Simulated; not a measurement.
The calculation used DFT PBE, scalar-relativistic, plane waves, PAW. Cutoff 420 eV, Γ-centred meshes of about 0.25 Å⁻¹ or finer for metals and 0.3 Å⁻¹ for insulators (2π included), Gaussian smearing. No spin polarisation.

These are static total energies at zero pressure.

Compare these two cells of MgRe, each relaxed at this level.

A.

```cif
data_structure
_symmetry_space_group_name_H-M 'Pmmm'
_symmetry_Int_Tables_number 47
_cell_length_a 2.6162
_cell_length_b 2.6941
_cell_length_c 4.8822
_cell_angle_alpha 90.000
_cell_angle_beta 90.000
_cell_angle_gamma 90.000
_cell_volume 34.41
loop_
_atom_site_label
_atom_site_type_symbol
_atom_site_symmetry_multiplicity
_atom_site_Wyckoff_symbol
_atom_site_fract_x
_atom_site_fract_y
_atom_site_fract_z
_atom_site_occupancy
Mg1 Mg 1 g 0.00000 0.50000 0.50000 1
Re1 Re 1 a 0.00000 0.00000 0.00000 1
```

B.

```cif
data_structure
_symmetry_space_group_name_H-M 'Fd-3m:1'
_symmetry_Int_Tables_number 227
_cell_length_a 6.2953
_cell_length_b 6.2953
_cell_length_c 6.2953
_cell_angle_alpha 90.000
_cell_angle_beta 90.000
_cell_angle_gamma 90.000
_cell_volume 249.49
loop_
_atom_site_label
_atom_site_type_symbol
_atom_site_symmetry_multiplicity
_atom_site_Wyckoff_symbol
_atom_site_fract_x
_atom_site_fract_y
_atom_site_fract_z
_atom_site_occupancy
Mg1 Mg 8 a 0.25000 0.25000 0.25000 1
Re1 Re 8 b 0.00000 0.00000 0.50000 1
```

Task: Which would you expect to be lower, and how large is the difference?

Result: B is lower, by 0.59 eV/atom. A has space group Pmmm (No. 47), 17.2 Å³/atom and no gap on its mesh; B has the NaTl (B32) type, space group Fd-3m (No. 227), 15.6 Å³/atom and no gap. Counting all near atoms (those within 1.25 times the shortest distance at each site; a plus sign parts nearer from farther groups), A has Mg 8, Re 8 and B has Mg 8+6, Re 8+6. The denser one is the lower, and pressure would at first widen the difference. Even the lower one lies +0.16 eV/atom against the reference forms of the elements (uncorrected), so neither is stable at this level. In A, around Mg lie 4 Mg at 2.62–2.69 Å and 4 Re at 2.79 Å; Re is surrounded by 4 Re at 2.62–2.69 Å and 4 Mg at 2.79 Å. In B, Mg has 4 Mg at 2.73 Å, 4 Re at 2.73 Å and 6 Re at 3.15 Å; Re has 4 Mg at 2.73 Å, 4 Re at 2.73 Å and 6 Mg at 3.15 Å. Both come from trial cells of a structure search.

These runs have no spin–orbit coupling, which can matter for Re. Trial moments fell under 0.15 μB along the way in Pmmm and Fd-3m; another start might hold them. With atoms moved at random, B came back. A had no clear such test and can be a saddle point.

Wall times, where recorded: PBE single point (2 runs, 2 to 4 atoms), 16 to 17 s each on one thread; PBE cell relaxation (2 runs, 2 to 4 atoms), 49 s to 2.9 min each on one thread; PBE phonon run, 4.9 min on 3 threads. They ran on Intel Xeon at 2.5 GHz (Skylake/Cascade Lake). Launch command of the longest: `dft run input.yaml --threads 3 --pin off --max-ram 7680MiB --backend cpu --events-out ev --progress --plain --runs-dir out`. This isn't a like-for-like benchmark. The hosts were shared, and the program was a development build.
